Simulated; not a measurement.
An added N started as a split pair with a N atom in zincblende GaN, 65 atoms, charge +1

All numbers come from an electronic-structure code (PAW, plane waves, no spin–orbit coupling) at the single k point (¼, ¼, ¼) without its symmetry partners. The atoms were relaxed with PBEsol in a fixed cell; other functionals are single points on those atoms unless said otherwise. The valence top and gap of the host come from its small cell on a dense mesh, with the band extrema sought between the mesh points, lined up by the mean potential, PBEsol gap 1.70 eV, HSE06 gap 3.00 eV. The charge correction uses an assumed dielectric constant of 9.7.

Cell: a = 8.996 Å, b = 8.996 Å, c = 8.996 Å, α = 90.00°, β = 90.00°, γ = 90.00°.

Nearest atoms after relaxation, from the placed atom (for vacancies from the middle of the vacant sites): N at 1.27 Å, Ga at 1.94 Å, Ga at 1.94 Å, Ga at 2.67 Å, Ga at 2.70 Å, N at 2.84 Å, N at 2.84 Å, N at 2.87 Å.

Chemical potentials μ are those of reference phases of the elements at zero temperature by the same functional (the usual solids, diamond for C, grey Sn, and the molecules H2, N2, O2, F2, Cl2, Br2 and S8).

```csv
functional,E(defect) − E(host) − Σ nμ + q·E_VBM (eV),monopole (eV),alignment (eV),formation energy at E_F = VBM (eV),moment (μB),"wall time, shared host"
PBEsol,3.01,0.23,-0.01,3.23,2.0,16 s on NVIDIA GB300 (relaxation)
HSE06,2.60,0.23,0.00,2.83,2.0,44 s on NVIDIA GB300
```

Question: How does the monopole term follow by hand for this cubic cell?

Answer: q²·α·e²/(4πε₀)/(2εL) with the Madelung constant α = 2.837 and e²/4πε₀ = 14.40 eV·Å: 1 × 2.837 × 14.40 / (2 × 9.7 × 8.996) = 0.23 eV.

HSE06 one-electron levels near the gap (the ten most localised at most), from the host's valence top, not corrected for the charge's images:

```
level (eV)  spin  filling  atoms sharing it  element of the atom with most weight
     -0.16    up     1.00              41.6                                spread
     -0.13    up     1.00              41.9                                spread
     -0.11  down     1.00              40.6                                spread
     -0.10  down     1.00              41.0                                spread
      0.19    up     1.00               5.7                                     N
      0.24    up     1.00               6.7                                     N
      3.29  down     0.00               3.4                                     N
      3.30  down     0.00               3.4                                     N
```

PBEsol tends to spread a hole over several anions where a hybrid would trap it on one, and single points on PBEsol atoms lack that distortion.

All elements are taken at their own reference at once; growth conditions shift these energies, within the limits that competing phases set.

One k point and a cell of this size can leave errors of several tenths of an eV in such numbers.

The short N–N distance of 1.27 Å, well below that of a single bond, points to a molecule-like N₂ unit, with the added N also bound to Ga at ordinary Ga–N lengths. Counting electrons with Ga as a trivalent cation, the unit in this charge state is formally N₂²⁻, isoelectronic with O₂. Two electrons then share the pair of antibonding π* orbitals, which weakens the triple bond of free N₂ towards a double bond, and Hund's rule accounts for the moment of 2.0 μB found with both functionals.

The N-centred levels fit this picture, with two filled in one spin channel and two empty in the other, but they lie too close to the valence top or above the gap to establish deep donor or acceptor behaviour. The lower HSE06 formation energy probably reflects, at least in part, a deeper valence top, which makes it cheaper to give up an electron to a Fermi level there. Without a competing singlet or other charge states, neither the spin ground state nor the charge transition levels are settled.
